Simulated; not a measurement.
An input:

```yaml
crystal:
  lattice:
    - [2.6313256057, 0.0, 0.0]
    - [0.0, 2.6313256057, 0.0]
    - [0.0, 0.0, 2.6313256057]
  atoms:
    - { symbol: Ti, position: [0.0, 0.0, 0.0] }
hamiltonian:
  xc: r2scan
  pseudopotentials:
    kind: paw_fr
    paw:
      Ti: "pseudopotentials/Ti.paw"
basis:
  ecutwfc: 500
  fft_grid_basis: typed
kpoints:
  mp_grid: { grid: [12, 12, 12], shift: [0, 0, 0] }
magnetization:
  noncollinear: true
  spin_orbit: true
scf:
  occupations: { method: fermi_dirac, width: 0.1 }
```

Terminal output

```
Engine: dft, x86_64-unknown-linux-gnu
Pseudopotentials: kind: paw_fr
Pseudopotential: Ti, paw_fr, valence charge 12, recommended cutoff 500 eV (meta_gga) 
Functional definition: r2SCAN
  parameter k0 = 0.174
  parameter k1 = 0.065
  parameter a1 = 4.9479
  exchange = r2scan_x(k0 = k0, k1 = k1, a1 = a1)
  correlation = r2scan_c
non-collinear run that drives no moment, with spin-orbit: no starting moment large enough to seed its density (crystal.atoms[].spin), no starting occupations that ask for one, no magnetisation constraint and no magnetic field, so the semilocal B_xc is pinned to zero
Crystal: 1 atoms, lattice volume = 18.219 Å³
Basis set: ecut = 500 eV, 461 PW (Γ), exchange–correlation on 80×80×80 points (64 copies of the dense FFT grid, shifted against one another)
Bands: 20, of which v1, the nominal top of the filled ones, is band 12 counted from 1 (11 counted from 0)
Symmetry: 48 space group operations + 48 with time reversal
Magnetic group: BNS 221.93 (UNI 1595), of the structure as read, at distance tolerance 2.6e-5 Å
k-points: 84 of 1728
Projection manifold: j_resolved (fully-relativistic pseudo-atomic orbitals)
Non-local potential: Ti, projectors of the file, l = 0: 3, l = 1: 4, l = 2: 6, l = 3: 2
PAW form: soft (Blöchl's): semilocal exchange-correlation on the pseudo side does not see the compensation charge
PAW frozen core: Ti, regenerated for the run's functional (the file was generated under x = pbe(κ = 0.804, μ = 0.2195149727645171), c = pbe(β = 0.06672455060314922))
PAW one-centre angular grid: Ti, 590 points (default); XC on 323 of its mesh's 2605 points in the sphere
Initial density: superposition of atomic densities (chi_scale 0.1, normalization cell)
Initial wavefunctions: pseudopotential atomic-orbital guess
Functional: x = r2scan, c = r2scan; τ floored in thin density (d = 2e-4 eV/Å³)
iter 1 solved again at ethr=1.87e-3 eV; its pass at ethr=3.10e-3 eV (dr2=2.24e-1 eV) is discarded
SCF iter   1: F=—  HF=-2502.664544 eV  |F-HF|=—  |Δ(HF+E_count)|=         —  Δρ=4.10e-2  dr2=2.28e-1  dr2_τ=3.02e-3  dr2_m=0.00e0 (ungated)  ethr=1.87e-3  |M|=0.00e0 ∫|m|=0.00e0 μB  |m|>n=0.0e0 m-floor=0.0e0 τ_xc=0.0e0  β_m=0.30  ⟨swp⟩=1.0  Hψ=6016  notcnv=0
SCF iter   2: F=—  HF=-2502.688466 eV  |F-HF|=—  |Δ(HF+E_count)|=   2.39e-2  Δρ=2.70e-2  dr2=8.07e-2  dr2_τ=4.14e-4  dr2_m=0.00e0 (ungated)  ethr=1.87e-3  |M|=0.00e0 ∫|m|=0.00e0 μB  |m|>n=0.0e0 m-floor=0.0e0 τ_xc=0.0e0  β_m=0.51  ⟨swp⟩=2.5  Hψ=1353  notcnv=0
SCF iter   3: F=—  HF=-2502.701123 eV  |F-HF|=—  |Δ(HF+E_count)|=   1.27e-2  Δρ=8.99e-3  dr2=4.07e-3  dr2_τ=8.78e-5  dr2_m=0.00e0 (ungated)  ethr=6.73e-4  |M|=0.00e0 ∫|m|=0.00e0 μB  |m|>n=0.0e0 m-floor=0.0e0 τ_xc=0.0e0  β_m=0.70  ⟨swp⟩=2.9  Hψ=1686  notcnv=0  defer=16
SCF iter   4: F=—  HF=-2502.709001 eV  |F-HF|=—  |Δ(HF+E_count)|=   7.88e-3  Δρ=1.47e-3  dr2=1.14e-4  dr2_τ=2.97e-6  dr2_m=0.00e0 (ungated)  ethr=3.39e-5  |M|=0.00e0 ∫|m|=0.00e0 μB  |m|>n=0.0e0 m-floor=0.0e0 τ_xc=0.0e0  β_m=0.74  ⟨swp⟩=2.9  Hψ=1723  notcnv=0  defer=18
SCF iter   5: F=—  HF=-2502.709276 eV  |F-HF|=—  |Δ(HF+E_count)|=   2.76e-4  Δρ=1.64e-4  dr2=2.06e-6  dr2_τ=3.83e-8  dr2_m=0.00e0 (ungated)  ethr=9.54e-7  |M|=0.00e0 ∫|m|=0.00e0 μB  |m|>n=0.0e0 m-floor=0.0e0 τ_xc=0.0e0  β_m=0.87  ⟨swp⟩=2.2  Hψ=1303  notcnv=0  defer=18
SCF iter   6: F=—  HF=-2502.709282 eV  |F-HF|=—  |Δ(HF+E_count)|=   5.42e-6  Δρ=4.21e-5  dr2=3.22e-7  dr2_τ=2.06e-9  dr2_m=0.00e0 (ungated)  ethr=1.71e-8  |M|=0.00e0 ∫|m|=0.00e0 μB  |m|>n=0.0e0 m-floor=0.0e0 τ_xc=0.0e0  β_m=0.92  ⟨swp⟩=2.0  Hψ=1321  notcnv=0  defer=18
SCF iter   7: F=-2502.709282 eV  HF=-2502.709282 eV  |F-HF|=1.18e-9  |Δ(HF+E_count)|=   4.29e-8  Δρ=2.59e-6  dr2=7.76e-10  dr2_τ=1.39e-11  dr2_m=0.00e0 (ungated)  ethr=8.33e-10  |M|=0.00e0 ∫|m|=0.00e0 μB  |m|>n=0.0e0 m-floor=0.0e0 τ_xc=0.0e0  ⟨swp⟩=2.1  Hψ=1722  notcnv=0
SCF 1 converged in 7 iterations: F = -2502.709282 eV  dr2 = 7.76e-10
SCF converged after 7 iterations
Magnetization: |M| = 0.0000 μB,  M = (+0.0000, +0.0000, +0.0000) μB
Absolute magnetization: 0.0000 μB (∫|m|)
  site 0: m = (+0.0000, +0.0000, +0.0000) μB, |m| = 0.0000 μB  (R = 1.09 Å)
Free energy (F): -2502.709282 eV
Harris-Foulkes:  -2502.709282 eV  (|F-HF|=1.18e-9)
Internal energy: -2502.641444 eV  (E = F + TS)
E sigma→0 (E₀):  -2502.675363 eV
Entropy (-TS):   -0.067838 eV (-67.838 meV/atom)
Fermi energy:    12.495502 eV
--- Per-component energies (eV) ---
  E_band       = -177.592649
  E_kinetic    = 274.296612
  E_local      = -881.342602  (includes V_loc(G=0)·N_el)
  E_nonlocal   = 9.811404
  E_hartree    = 362.671864
  E_xc         = -92.471607
  E_vxc        = -132.466710  (∫ρ·V_xc dr)
  E_paw        = -1057.424023  (= ΣΔE_a)
  E_vpaw       = -182.542345  (= ΣTr[D̂ρ^β])
  E_aug_tail   = 0.000081  (compensation charges beyond the density's cutoff)
  E_vtau       = 9.307450  (kinetic-family band-sum trace: ∫τ·v_τ [+ j·A + Jᵃ·Aᵃ] dr)
  E_ewald      = -1117.929912
  E_core_change = -0.253260  (= ΣΔE_core)
  E_smearing   = -0.067838  (= −TS)
  E_closure    = 0.000000  (closes the sum)
  Σ components = -2502.709282   (vs F -2502.709282, Δ=0.00e0)
```

Launched by

```sh
dft run input.yaml --threads 1 --pin off --max-ram 3584MiB --backend cpu --events-out ev --progress --plain --runs-dir out
```

On 1 thread of Intel(R) Xeon(R) Platinum 8259CL CPU @ 2.50GHz (Skylake/Cascade Lake) (shared host) this took about 15 s of wall time and 15 s of CPU time.
